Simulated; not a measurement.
Structure search: one YbPO4 candidate

Method: DFT PBE, scalar-relativistic, plane waves, PAW. Cutoff 420 eV, Gaussian smearing, Γ-centred meshes. Cell and atoms relax first on a coarse mesh, the cell is then made exact in the group found at 0.06 to 0.08 Å, and last on a converged mesh; the steps can't lower the symmetry of their start. Collinear spin, starting moments Yb 1.0 (×2) μB.

Recipe of this trial structure of YbPO4: species swapped into a database cell of CdSeO4 (Cmcm, No. 63), with Yb on the Cd sites and P on the Se sites. Lengths were set from tabulated atomic sizes, so they are only a guess.

```cif
data_structure
_symmetry_space_group_name_H-M 'Cmcm'
_symmetry_Int_Tables_number 63
_cell_length_a 5.4569
_cell_length_b 8.1629
_cell_length_c 6.9950
_cell_angle_alpha 90.000
_cell_angle_beta 90.000
_cell_angle_gamma 90.000
_cell_volume 311.59
loop_
_atom_site_label
_atom_site_type_symbol
_atom_site_symmetry_multiplicity
_atom_site_Wyckoff_symbol
_atom_site_fract_x
_atom_site_fract_y
_atom_site_fract_z
_atom_site_occupancy
Yb1 Yb 4 a 0.00000 0.00000 0.00000 1
P1 P 4 c 0.50000 0.86178 0.25000 1
O1 O 8 g 0.25930 0.97737 0.25000 1
O2 O 8 f 0.50000 0.76133 0.05674 1
```

Energies over the elements count from the elements' standard structures at the same level (O₂ as a molecule), with no fitted energy shifts. The references include black phosphorus.

Problem. Where does the relaxation end?

Solution. The symmetry stays Cmcm (No. 63). The volume per atom grows by 5.4 %, from 13.0 to 13.7 Å³. The shortest distance goes from 1.58 Å (P–O) to 1.53 Å (P–O). Conventional cell: a = 5.414 Å, b = 8.282 Å, c = 7.324 Å. Around Yb lie 6 O at 2.20–2.33 Å; around P lie 4 O at 1.53–1.57 Å; O on its first site is surrounded by 1 P at 1.57 Å and 2 Yb at 2.33 Å; O on its second site is surrounded by 1 P at 1.53 Å and 1 Yb at 2.20 Å.

```cif
data_structure
_symmetry_space_group_name_H-M 'P 1'
_symmetry_Int_Tables_number 1
_cell_length_a 4.9476
_cell_length_b 4.9476
_cell_length_c 7.3240
_cell_angle_alpha 90.000
_cell_angle_beta 90.000
_cell_angle_gamma 113.654
_cell_volume 164.22
loop_
_atom_site_label
_atom_site_type_symbol
_atom_site_fract_x
_atom_site_fract_y
_atom_site_fract_z
_atom_site_occupancy
Yb1 Yb 0.00000 0.00000 0.00000 1
Yb2 Yb 0.00000 0.00000 0.50000 1
P1 P 0.64166 0.35834 0.25000 1
P2 P 0.35834 0.64166 0.75000 1
O1 O 0.29448 0.22983 0.25000 1
O2 O 0.22983 0.29448 0.75000 1
O3 O 0.74209 0.25791 0.07405 1
O4 O 0.74209 0.25791 0.42595 1
O5 O 0.25791 0.74209 0.57405 1
O6 O 0.25791 0.74209 0.92595 1
O7 O 0.77017 0.70552 0.25000 1
O8 O 0.70552 0.77017 0.75000 1
```

Problem. Give its energy and gap.

Solution. The formation energy is −2.65 eV/atom. The gap on the 8×8×4 mesh of the 12-atom cell is 0 eV (a metal), the net moment per atom is 0.17 μB and the moment by site is Yb 0.8 (×2) μB.

The last run used collinear spin and Gaussian smearing of 0.10 eV. In such compounds of Yb a zero gap at this level may well be an artefact, since no Hubbard U is applied. The reference form of P is held partly by dispersion forces, which this level lacks. Another magnetic order may lie lower. A structure relaxed within its symmetry needn't be a true minimum. Another cell of the same search, in I4_1/amd, lies 50 meV/atom lower, so this cell isn't the stable form at this level. Site moments count only spheres around the atoms; the net moment includes the space between them.

Time and hardware: 3 of the runs behind this (PBE cell relaxation; inputs of 12 atoms) needed 98 s to 12 min of wall time each, on one thread of Intel Xeon 6975P-C (Granite Rapids). Launch command: `dft run input.yaml --threads 1 --pin off --max-ram 2560MiB --backend cpu --events-out ev --progress --plain --runs-dir out`. The hosts were shared, and the program was a development build.
